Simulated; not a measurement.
Method: DFT PBE, scalar-relativistic, plane waves, PAW. All cells share a 420 eV cutoff and Γ-centred k meshes spaced about 0.3 Å⁻¹ or finer (0.25 for metals, 2π included). No spin polarisation.

All energies are static (0 K, no zero-point motion).

Compare these two cells of Si₃Bi₂TeSe₂, each relaxed at this level.

A.

```
CELL_PARAMETERS angstrom
4.09179 0.00000 0.00000
-2.04590 3.54360 0.00000
0.00000 0.00000 14.52477
ATOMIC_POSITIONS crystal
Si 0.66667 0.33333 0.56214
Si 0.00000 0.00000 0.50000
Si 0.33333 0.66667 0.43786
Bi 0.33333 0.66667 0.15285
Bi 0.66667 0.33333 0.84715
Te 0.00000 0.00000 0.00000
Se 0.66667 0.33333 0.26677
Se 0.33333 0.66667 0.73323
```

B.

```
CELL_PARAMETERS angstrom
7.50544 0.00000 0.00000
0.00000 2.10397 9.88418
0.00000 -2.10397 9.88418
ATOMIC_POSITIONS crystal
Si 0.00000 0.24589 0.24589
Si 0.24614 0.57580 0.57580
Si 0.75386 0.57580 0.57580
Bi 0.71412 0.16266 0.16266
Bi 0.28588 0.16266 0.16266
Te 0.00000 0.82171 0.82171
Se 0.50000 0.50477 0.50477
Se 0.00000 0.50171 0.50171
```

**Question.** Which is lower in energy, and by how much?

**Answer.** B is lower, by 59 meV/atom. A has space group P-3m1 (No. 164), 26.3 Å³/atom and no gap on its mesh; B has space group Amm2 (No. 38), 39.0 Å³/atom and no gap. The shortest distance is 2.53 Å (Si–Si) in A and 2.36 Å (Si–Se) in B. A holds Si–Si nets (shortest 2.53 Å); in B the shortest Si–Si distance is 3.69 Å. Even the lower one lies +0.07 eV/atom against the reference forms of the elements (uncorrected), so neither is stable at this level. In A, around Si on a site of symmetry 3m lie 3 Si at 2.53 Å, 3 Si at 2.97 Å and 3 Se at 3.43 Å; Bi is surrounded by 3 Se at 2.88 Å and 3 Te at 3.24 Å; Te has 6 Bi at 3.24 Å; Se has 3 Bi at 2.88 Å and 3 Si at 3.43 Å; 1 more site not described. In B, Si on a site of symmetry mm2 has 2 Te at 2.58 Å and 2 Bi at 2.70 Å; Bi has 3 Si at 2.70–2.73 Å and 1 Bi at 3.21 Å; Te has 2 Si at 2.58 Å; around Se on its first site lie 2 Si at 2.37 Å; 2 more sites not described. Both come from trial cells of a structure search, whose lowest cell (Cm, 25.3 Å³/atom) lies 12 meV/atom below the lower of the two.

No dispersion correction is applied, so the spacing and binding between layers, chains or molecules are poorly described (P-3m1, Amm2), and this can change margins and order among such cells. Spin–orbit coupling, which can matter for Bi and Te, is left out. With atoms moved at random, A (by 70 meV/atom) fell into a lower structure. B had no clear such test and can be a saddle point. Some types were kept out of the candidates beforehand, so the set may lack a known form.

Run times: 3 of the runs behind this (PBE cell relaxation; inputs of 8 atoms) took 1.8 to 7.6 min of wall time each, on one thread of Intel Xeon Gold 6455B (Sapphire Rapids). Launch command: `dft run input.yaml --threads 1 --pin off --max-ram 2560MiB --backend cpu --events-out ev --progress --plain --runs-dir out`. The hosts were shared with other jobs. The program was a development build.
